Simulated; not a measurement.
Method: DFT PBE, scalar-relativistic, plane waves, PAW. All cells share a 420 eV cutoff and Γ-centred k meshes spaced at most about 0.3 Å⁻¹ (about 0.25 or finer for metals, 2π included). No spin polarisation.

Each guess is relaxed in cell and atoms at zero pressure, on a coarse mesh first where it starts far from rest and then on a converged one. The steps can't lower the symmetry of the start, but it can rise. Energies are static (0 K, no zero-point motion).

Two unrelaxed guesses for Ga2GeTeSe:

A.

```xyz
5
Lattice="4.0262 0.0000 0.0000 0.0000 4.0262 0.0000 0.0000 0.0000 8.2474" Properties=species:S:1:pos:R:3 pbc="T T T"
Ga    2.0131    2.0131    5.0324
Ga    2.0131    2.0131    1.4063
Ge    2.0131    2.0131    3.2930
Te    0.0000    0.0000    2.3344
Se    0.0000    0.0000    5.6756
```

B.

```xyz
5
Lattice="1.8913 -3.8207 0.0000 1.8913 3.8207 0.0000 0.0000 0.0000 8.2297" Properties=species:S:1:pos:R:3 pbc="T T T"
Ga    1.8913    1.9450    0.0000
Ga    1.8913   -1.9450    0.0000
Ge    0.0000    0.0000    0.0000
Te    1.8913    0.0000    4.1148
Se    1.8913    0.0000    0.0000
```

Problem. Where do they end, and which end is lower?

Solution. A ends lower, by 0.38 eV/atom. A: P4mm at 26.7 Å³/atom → P4mm at 24.6 Å³/atom; B: Cmmm at 23.8 Å³/atom → Cmmm at 32.1 Å³/atom. The shortest distance is 2.61 Å (Ga–Ge) in the end of A and 2.66 Å (Ga–Ge) in the end of B. End of A. Conventional cell: a = 3.797 Å, c = 8.544 Å. Around Ga on its first site lie 1 Ge at 2.61 Å, 4 Se at 2.78 Å and 1 Ga at 2.82 Å; around Ge lie 1 Ga at 2.61 Å, 4 Te at 2.87 Å and 1 Ga at 3.11 Å; Te has 4 Ge at 2.87 Å and 4 Ga at 3.41 Å; Se has 4 Ga at 2.78 Å and 4 Ga at 3.41 Å; 1 more site not described. End of B. Conventional cell: a = 5.357 Å, b = 10.756 Å, c = 5.578 Å. Ga is surrounded by 1 Ge at 2.66 Å, 2 Ga at 2.68 Å and 1 Se at 2.72 Å; Ge is surrounded by 2 Ga at 2.66 Å and 2 Se at 2.68 Å; around Te lie 2 Se at 2.79 Å; around Se lie 2 Ge at 2.68 Å, 2 Ga at 2.72 Å and 2 Te at 2.79 Å.

Ends held by symmetry can be saddle points. These runs have no spin–orbit coupling, which can matter for Te.
